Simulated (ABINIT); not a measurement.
Crystal: TiO.

```
Ti O
1.0
     3.00939    0.00000    0.00000
     0.00000    3.00939    0.00000
     0.00000    0.00000    3.68042
Ti O
1 1
Cartesian
  0.0000 0.0000 0.0000
  0.0000 0.0000 1.8402
```

The cell was built by a generator and needn't be a form met in nature.

Base run:

```yaml
Program: ABINIT 10.8.3 (patched build)
Functional: revPBE
Potentials_or_basis: JTH PAW PBE v2.0
Cutoff: 762 eV
k_mesh: 9 × 9 × 7
Occupations: fermi-dirac, width 0.05 eV
Spin: no spin polarisation
```

Its results: band gap on the k mesh none (metal or under the smearing width); pressure 2.1 GPa.

Task: The run is repeated on the same cell with these changes: functional from revPBE to SCAN. What comes out?

Result: Band gap on the k mesh none (metal or under the smearing width); pressure -0.3 GPa.

Caveats: the PAW data sets were made with another functional, which shifts forces and pressure a little; semilocal functionals often make such compounds metallic where correlation or magnetic order opens a gap, which also shifts bond lengths; the atomic spheres overlap.

Wall time of the runs with 2 atoms in the input: revPBE single point, 62 s; SCAN single point, 2.9 min. They ran on one thread of Intel Xeon Platinum 8488C (Sapphire Rapids). Launch command: `abinit run.abi > log 2>&1`. The times give a sense of scale, and aren't a controlled comparison. The hosts were shared with other jobs.
